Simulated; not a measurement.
**Na2Se: energies, forces and stress near the listed structure**

Program: an electronic-structure code. Level of theory: DFT PBEsol, scalar-relativistic, plane waves, PAW. These are calculated values, not measurements.

## 1. The starting structure

The structure is cubic, space group Fm-3m (No. 225). Conventional cell: a = 6.809 Å, b = 6.809 Å, c = 6.809 Å, α = 90.00°, β = 90.00°, γ = 90.00°. Na (site symmetry -43m) has 4 Se at 2.95 Å as nearest neighbours. Se (site symmetry m-3m) is surrounded by 8 Na at 2.95 Å.

Structure file:

```cif
data_structure
_symmetry_space_group_name_H-M 'Fm-3m'
_symmetry_Int_Tables_number 225
_cell_length_a 6.8090
_cell_length_b 6.8090
_cell_length_c 6.8090
_cell_angle_alpha 90.000
_cell_angle_beta 90.000
_cell_angle_gamma 90.000
_cell_volume 315.68
loop_
_atom_site_label
_atom_site_type_symbol
_atom_site_symmetry_multiplicity
_atom_site_Wyckoff_symbol
_atom_site_fract_x
_atom_site_fract_y
_atom_site_fract_z
_atom_site_occupancy
Na1 Na 8 c 0.25000 0.75000 0.75000 1
Se1 Se 4 a 0.00000 0.00000 0.00000 1
```

The structure comes from the Crystallography Open Database.

## 2. A distortion that keeps the symmetry

What differs from the listed cell: strain xx, yy, zz, yz, xz, xy = +2.1, +2.1, +2.1, +0.0, +0.0, +0.0 %.

Contents of input.yaml:

```yaml
crystal:
  lattice:
    - [0.0, 3.47551787, 3.47551787]
    - [3.47551787, 0.0, 3.47551787]
    - [3.47551787, 3.47551787, 0.0]
  atoms:
    - { symbol: Na, position: [0.25, 0.25, 0.25] }
    - { symbol: Na, position: [0.75, 0.75, 0.75] }
    - { symbol: Se, position: [0.0, 0.0, 0.0] }
basis:
  ecutwfc: 420
kpoints:
  mp_grid: { grid: [8, 8, 8] }
hamiltonian:
  xc: pbesol
scf:
  occupations: { method: gaussian, width: 0.02 }
output:
  forces: true
  stress: true
  eigenvalues: true
```

**Question.** How long does this run take on 1 thread of an Arm CPU, shared host, and how much memory does it need?

About 2.9 s, with a peak of 0.35 GiB.
